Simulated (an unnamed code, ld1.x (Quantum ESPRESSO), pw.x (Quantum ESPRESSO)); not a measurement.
From atom to crystal: TM potential for silicon (Si)

Si, norm-conserving Troullier–Martins (Kleinman–Bylander form), made with ld1.x (Quantum ESPRESSO) 7.5 (PBE, scalar-relativistic). Core [Ne], reference 3s2 3p1 (charge +1). Waves: 3s (bound): rc 2.48 bohr; 3p (bound): rc 2.40 bohr; 3d channel at -0.1 Ry: rc 2.20 bohr. Local part: the d channel. Core correction: none.

Crystal test: fcc Si in pw.x 7.5, no spin, 15³ k-points, Fermi–Dirac smearing 0.01 Ry, cutoffs 35/140 Ry. The reference is all-electron LAPW (unnamed code) with the same functional, mesh and smearing; V0 and B0 come from Birch–Murnaghan fits to the pressures at five volumes. Errors are pseudo minus all-electron; Δ is the rms difference of the E(V) curves that follow from these fits, minima aligned, over ±6 % about the mean V0. Mesh and smearing are coarse, so the numbers serve the comparison and aren't converged zero-temperature values; the lattice is a test structure that the element need not adopt.

All-electron: a0 = 3.869 Å (V0 = 14.48 Å³/atom), B0 = 82.7 GPa.

Task: How far does the potential miss the all-electron equation of state?

Result: mean pressure error (GPa): +0.37; a0 (Å): 3.875; a0 error (%): +0.15; B0 error (%): -0.0; Δ (meV/atom): 1.1.

| V (Å³/atom) | P all-electron (GPa) | P pseudo (GPa) |
| --- | --- | --- |
| 13.704 | 5.12 | 5.57 |
| 14.064 | 2.56 | 2.97 |
| 14.425 | 0.32 | 0.69 |
| 14.786 | -1.65 | -1.32 |
| 15.146 | -3.38 | -3.08 |

Task: At the middle volume, how do free energy and pressure move when the wave cutoff is lowered (ecutrho kept at four times it)?

Result:

```csv
cutoff (Ry),shift of F (meV/atom),shift of P (GPa)
16,+54.0,-0.48
21,+17.0,-0.54
28,+0.7,-0.06
```

Input at the middle volume:

```
&control
  calculation='scf', prefix='x', pseudo_dir='./', outdir='./tmp', tstress=.true., disk_io='none'
/
&system
  ibrav=0, nat=1, ntyp=1, ecutwfc=35, ecutrho=140, nbnd=9,
  occupations='smearing', smearing='fd', degauss=0.01
/
&electrons
  conv_thr=1e-09, mixing_beta=0.4, electron_maxstep=70
/
ATOMIC_SPECIES
Si 1.0 Si.UPF
CELL_PARAMETERS angstrom
  0.00000000 1.93209559 1.93209559
  1.93209559 0.00000000 1.93209559
  1.93209559 1.93209559 0.00000000
ATOMIC_POSITIONS crystal
Si 0.0000 0.0000 0.0000
K_POINTS automatic
15 15 15 0 0 0
```

```bash
pw.x < Si.scf.in > Si.scf.out
```

Lines of the output:

```
Message from routine setup:
     using ibrav=0 with symmetry is DISCOURAGED, use correct ibrav instead
     lattice parameter (alat)  =       5.1635  a.u.
     unit-cell volume          =      97.3447 (a.u.)^3
     number of electrons       =         4.00
     number of Kohn-Sham states=            9
     kinetic-energy cutoff     =      35.0000  Ry
     charge density cutoff     =     140.0000  Ry
     scf convergence threshold =      1.0E-09
     Exchange-correlation= PBE
     number of k points=   120  Fermi-Dirac smearing, width (Ry)=  0.0100
     iteration #  1     ecut=    35.00 Ry     beta= 0.40
     total energy              =      -7.86210550 Ry
     estimated scf accuracy    <       0.04011058 Ry
     iteration #  2     ecut=    35.00 Ry     beta= 0.40
     total energy              =      -7.85854000 Ry
     estimated scf accuracy    <       0.01200679 Ry
     iteration #  3     ecut=    35.00 Ry     beta= 0.40
     total energy              =      -7.85905113 Ry
     estimated scf accuracy    <       0.00000783 Ry
     iteration #  4     ecut=    35.00 Ry     beta= 0.40
     total energy              =      -7.85905993 Ry
     estimated scf accuracy    <       0.00000050 Ry
     iteration #  5     ecut=    35.00 Ry     beta= 0.40
     total energy              =      -7.85906000 Ry
     estimated scf accuracy    <       0.00000003 Ry
     iteration #  6     ecut=    35.00 Ry     beta= 0.40
     total energy              =      -7.85906002 Ry
     estimated scf accuracy    <          7.4E-09 Ry
     iteration #  7     ecut=    35.00 Ry     beta= 0.40
     the Fermi energy is    10.7408 ev
!    total energy              =      -7.85906003 Ry
     estimated scf accuracy    <          1.7E-10 Ry
     smearing contrib. (-TS)   =      -0.00202241 Ry
     The total energy is F=E-TS. E is the sum of the following terms:
     one-electron contribution =       4.59697745 Ry
     hartree contribution      =       0.03034416 Ry
     xc contribution           =      -2.43846065 Ry
     ewald contribution        =     -10.04589858 Ry
     convergence has been achieved in   7 iterations
          total   stress  (Ry/bohr**3)                   (kbar)     P=        6.93
     Message from routine punch:
     Nothing written, as per user request (disk_io='none')
```

The run at the middle volume (120 k-points, 7 iterations) took about 2.5 s on one core of a shared host (Neoverse-V1, 32 threads, 247 GiB, load 22).
